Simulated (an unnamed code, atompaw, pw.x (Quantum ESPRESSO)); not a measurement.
tin: does the PAW (atompaw) potential hold in the solid?

```json
{"Element": "tin", "Generator": "atompaw 4.2.0.5", "Type": "PAW", "Functional": "LDA (PW92)", "Relativity": "scalar-relativistic", "Frozen core": "[Kr] 4d10", "Valence charge": "4", "Reference configuration": "5s2 5p2", "Partial waves": "5s (bound): rc 2.10 bohr; 5s channel at 0.15 Ry: rc 2.10 bohr; 5p (bound): rc 2.80 bohr; 5p channel at 1.4 Ry: rc 2.80 bohr", "Local potential": "bessel scheme, radius 2.10 bohr", "Core correction": "smooth core density matched at 1.60 bohr", "Augmentation charge": "gaussian compensation charge, radius 2.75 bohr; PAW radius 2.80 bohr; waves and projectors: custom rrkj vanderbiltortho"}
```

Crystal test: diamond Sn in pw.x 7.5, no spin, 8³ k-points, Fermi–Dirac smearing 0.01 Ry, cutoffs 40/400 Ry. The reference is all-electron LAPW (unnamed code) with the same functional, mesh and smearing; V0 and B0 come from Birch–Murnaghan fits to the pressures at five volumes. Errors are pseudo minus all-electron; Δ is the rms difference of the E(V) curves that follow from these fits, minima aligned, over ±6 % about the mean V0. Mesh and smearing are coarse, so the numbers serve the comparison and aren't converged zero-temperature values; the lattice is a test structure that the element need not adopt.

| V (Å³/atom) | P all-electron (GPa) | P pseudo (GPa) |
| --- | --- | --- |
| 32.289 | 2.57 | -6.66 |
| 33.138 | 1.19 | -7.32 |
| 33.988 | 0.00 | -7.86 |
| 34.838 | -1.03 | -8.32 |
| 35.687 | -1.91 | -8.69 |

All-electron: a0 = 6.478 Å (V0 = 33.99 Å³/atom), B0 = 44.2 GPa.

Pseudopotential: mean pressure error (GPa): -7.93. The pressure does not cross zero within the volumes sampled, so no fit is given. The largest radius (2.80 bohr) exceeds half the bond length (2.65 bohr), so the spheres overlap, which is one possible source of error among others. This is a poor potential for the solid.

Problem. At the middle volume, how do free energy and pressure move when the wave cutoff is lowered (ecutrho held at 400 Ry)?

Solution.

```csv
cutoff (Ry),shift of F (meV/atom),shift of P (GPa)
18,+2.1,-0.04
24,+1.1,-0.00
32,+0.2,-0.01
```

The run at the middle volume (29 k-points, 7 iterations) took about 8.7 s on one core of a shared host (Intel(R) Xeon(R) Platinum 8375C CPU @ 2.90GHz, 96 threads, 744 GiB, load 30).
